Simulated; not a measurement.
Computed with DFT PBE, scalar-relativistic, plane waves, PAW. Cutoff 420 eV, Γ-centred meshes of about 0.25 Å⁻¹ or finer for metals and 0.3 Å⁻¹ for insulators (2π included), Gaussian smearing. No spin polarisation.

All energies are static (0 K, no zero-point motion).

Two relaxed structures of Sn4Se3:

A.

```
Sn Se
1.0
    -4.57020    4.57020    4.57020
     4.57020   -4.57020    4.57020
     4.57020    4.57020   -4.57020
Sn Se
8 6
Direct
  0.50000 0.00000 0.87128
  0.87128 0.50000 0.00000
  0.12872 0.12872 0.12872
  0.00000 0.87128 0.50000
  0.37128 0.50000 0.00000
  0.62872 0.62872 0.62872
  0.00000 0.37128 0.50000
  0.50000 0.00000 0.37128
  0.62500 0.37500 0.25000
  0.12500 0.75000 0.87500
  0.75000 0.87500 0.12500
  0.87500 0.12500 0.75000
  0.25000 0.62500 0.37500
  0.37500 0.25000 0.62500
```

B.

```
Sn Se
1.0
     5.98343    0.00000    0.00000
     0.00000    5.98343    0.00000
     0.00000    0.00000    5.98343
Sn Se
4 3
Direct
  0.00000 0.00000 0.00000
  0.50000 0.00000 0.50000
  0.50000 0.50000 0.00000
  0.00000 0.50000 0.50000
  0.50000 0.00000 0.00000
  0.00000 0.50000 0.00000
  0.00000 0.00000 0.50000
```

Task: Which would you expect to be lower, and how large is the difference?

Result: B is lower, by 8 meV/atom. A has space group I-43d (No. 220), 27.3 Å³/atom and no gap on its mesh; B has space group Pm-3m (No. 221), 30.6 Å³/atom and no gap. Counting Se atoms around Sn (those within 1.25 times the shortest such distance or 1.15 times the sum of covalent radii; a plus sign parts nearer from farther groups; a slash parts the counts of unlike sites), A has Sn 3+3 and B has Sn 4/6. The lower one is the more open, so pressure narrows the difference. In A, Sn has 3 Se at 2.98 Å and 3 Se at 3.36 Å; around Se lie 4 Sn at 2.98 Å and 4 Sn at 3.36 Å. In B, Sn on a site of symmetry m-3m has 6 Se at 2.99 Å; Sn on a site of symmetry 4/mmm is surrounded by 4 Se at 2.99 Å; around Se lie 6 Sn at 2.99 Å. Both come from trial cells of a structure search, whose lowest cell (P4/nmm, 28.5 Å³/atom) lies 115 meV/atom below the lower of the two.

The k mesh leaves some 4 meV/atom of noise in the energy of each metallic cell. Cells relaxed within their symmetry can be saddle points. Some types were kept out of the candidates beforehand, so the set may lack a known form.

The two cells are nearly degenerate, and the slight preference for B is too small to settle their order. B is rock-salt SnSe with a quarter of the anion sites empty, while A has the anti-Th3P4 arrangement. B gives each Se six Sn neighbours at 2.99 Å; A gives it four at 2.98 Å and four much weaker contacts at 3.36 Å. The shorter contacts in B probably offset the denser packing of A.

The absence of a gap fits the electron count: with Se as selenide, Sn is left with more electrons than Sn(II) needs, and these enter Sn 5p-derived states. The 3+3 split in A suggests a stereochemically active lone pair, which the centrosymmetric Sn sites in B suppress.

Neither cell is the ground state at this composition, since the P4/nmm cell lies far below both. Compression would favour A over that cell too, but not B. Stability against separation into SnSe and tin remains untested.

Timing: 3 of the runs behind this (PBE cell relaxation; inputs of 7 to 14 atoms) needed 2.4 to 24 min of wall time each, on one thread of Intel Xeon at 2.5 GHz (Skylake/Cascade Lake). Launch command: `dft run input.yaml --threads 1 --pin off --max-ram 2560MiB --backend cpu --events-out ev --progress --plain --runs-dir out`. The hosts were shared with other jobs. The program was a development build.
